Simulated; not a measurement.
Rb2Te in the antifluorite structure, relaxed with r2SCAN, was run in a plane-wave code under altered settings. All numbers are computed, without spin polarisation but where a row says otherwise.

```
Te Rb
1.0
     0.00000    4.27617    4.27617
     4.27617    0.00000    4.27617
     4.27617    4.27617    0.00000
Te Rb
1 2
Direct
  0.00000 0.00000 0.00000
  0.25000 0.25000 0.25000
  0.75000 0.75000 0.75000
```

The base run's other keys:
```yaml
kpoints:
  mp_grid: { grid: [2, 2, 2] }
hamiltonian:
  xc: hse06
scf:
  occupations: { method: fixed }
  n_extra_bands: 4
```

It takes 12 iterations with 3119 plane waves at 420 eV and 3 k points, and leaves a mean stress of +0.11 GPa. The gap over this mesh is 2.666 eV. It ran on 4 threads of Intel(R) Xeon(R) 6975P-C (Granite Rapids) (shared host).

Outcomes, with energy and stress as changes against the base:
```csv
setting,outcome,ΔF (meV/atom),Δ mean stress (GPa),gap on the mesh (eV),iterations,wall time
"PBE hybrid, exx coeff 0.1, omega 0.5 1/Å",converged,–,+0.1,2.018,9,4.4 s
"PBE hybrid, exx coeff 0.5, omega 0.3 1/Å",converged,–,-0.1,3.089,14,6 s
"PBE hybrid, exx coeff 0.2, omega 0.5 1/Å",converged,–,+0.1,2.153,9,6.2 s
"PBE hybrid, exx coeff 0.05, omega 0.2078 1/Å",converged,–,+0.2,2.037,9,5.5 s
"PBE hybrid, exx coeff 1.5, omega 0.3 1/Å",refused,–,–,–,–,0.02 s
basis.ecutwfc: 750,converged,-0.5,0.0,2.666,12,9.8 s
```
A dash marks a value that wasn't obtained or can't be compared. Stress is positive in compression. The base took 5.2 s. The base's mesh is coarse for a hybrid, so its own values aren't converged.

- PBE hybrid, exx coeff 0.1, omega 0.5 1/Å. That is 10 % exact exchange, screened with ω = 0.5 1/Å, against HSE06's 25 % screened at 0.208 1/Å. The mean stress moves by +0.1 GPa and the gap on the mesh by -0.648 eV (to 2.018). Totals of different functionals aren't comparable.
- PBE hybrid, exx coeff 0.5, omega 0.3 1/Å. That is 50 % exact exchange, screened with ω = 0.3 1/Å, against HSE06's 25 % screened at 0.208 1/Å. The mean stress moves by -0.1 GPa and the gap on the mesh by +0.424 eV (to 3.089). Totals of different functionals aren't comparable.
- PBE hybrid, exx coeff 0.2, omega 0.5 1/Å. That is 20 % exact exchange, screened with ω = 0.5 1/Å, against HSE06's 25 % screened at 0.208 1/Å. The mean stress moves by +0.1 GPa and the gap on the mesh by -0.513 eV (to 2.153). Totals of different functionals aren't comparable.
- PBE hybrid, exx coeff 0.05, omega 0.2078 1/Å. That is 5 % exact exchange, screened with ω = 0.2078 1/Å, against HSE06's 25 % screened at 0.208 1/Å. The mean stress moves by +0.2 GPa and the gap on the mesh by -0.629 eV (to 2.037). Totals of different functionals aren't comparable.
- PBE hybrid, exx coeff 1.5, omega 0.3 1/Å. It is rejected at once. Error: invalid value for `hamiltonian.xc.exx.coeff`: must be finite and in (0, 1]; got 1.5

Within 1 meV an atom, 0.1 GPa and 0.005 eV of the base stay: basis.ecutwfc: 750.

No spin-orbit coupling is included; it can move band edges with weight on the heavy atoms by tenths of an eV.

The program warns that its thresholds are loose for a hybrid's stress.

The meshes of the hybrids are coarse, so their gaps aren't converged to the digits shown.
